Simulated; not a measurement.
## A relaxed cell of MgInF5 against its rivals

Atoms and cell were relaxed at zero pressure (18.5 % in volume from the start). The relaxed cell:

```
Mg In F
1.0
     0.00000    0.00000    3.98598
     3.93514   -3.29549    1.99299
     3.93514    3.29549   -1.99299
Mg In F
1 1 5
Direct
  0.00000 0.00000 0.00000
  0.00000 0.50000 0.50000
  0.00000 0.76362 0.76362
  0.00000 0.23638 0.23638
  0.50000 0.50000 0.50000
  0.68553 0.81447 0.18553
  0.31447 0.18553 0.81447
```

Space group Immm (No. 71); conventional cell a = 3.986 Å, b = 6.591 Å, c = 7.870 Å, α = 90.00°, β = 90.00°, γ = 90.00°.

All energies were calculated with an electronic-structure code (r2SCAN; 500 eV; 6×6×6 Γ-centred mesh; fermi-dirac occupations of width 0.100 eV). Spin: none; no U, no spin-orbit coupling.

Task: Where does it lie against the elements?

Result: -3.086 eV an atom at 0 K against the elements' lowest computed crystals and the free molecules of gases, with no empirical correction.

Task: Does it lie on the convex hull?

Result: Among the phases that we computed and relaxed alike, the lowest mixture with other formulas is 57 % InF$_{3}$ + 43 % MgF$_{2}$ (shares of atoms). The cell lies 160 meV an atom above it, so it would gain by splitting into them.

The start was: a known structure type with other elements put in, at an estimated volume. An invented cell need not be a known compound.

Caveats: differences under 20 meV an atom lie within the error of meshes and cutoff; the relaxation keeps the start's symmetry, so a distorted cell may lie lower.

Timing: the run behind this (7 atoms in its input) took 2.8 min on 2 threads of AMD EPYC 7R43 (Zen 3), with a peak memory of 0.79 GiB. The command was `dft run input.yaml --threads 2 --pin off --max-ram 3584MiB --backend cpu --events-out ev --progress --plain --runs-dir out`. The host was shared with other jobs. The program was a development build.
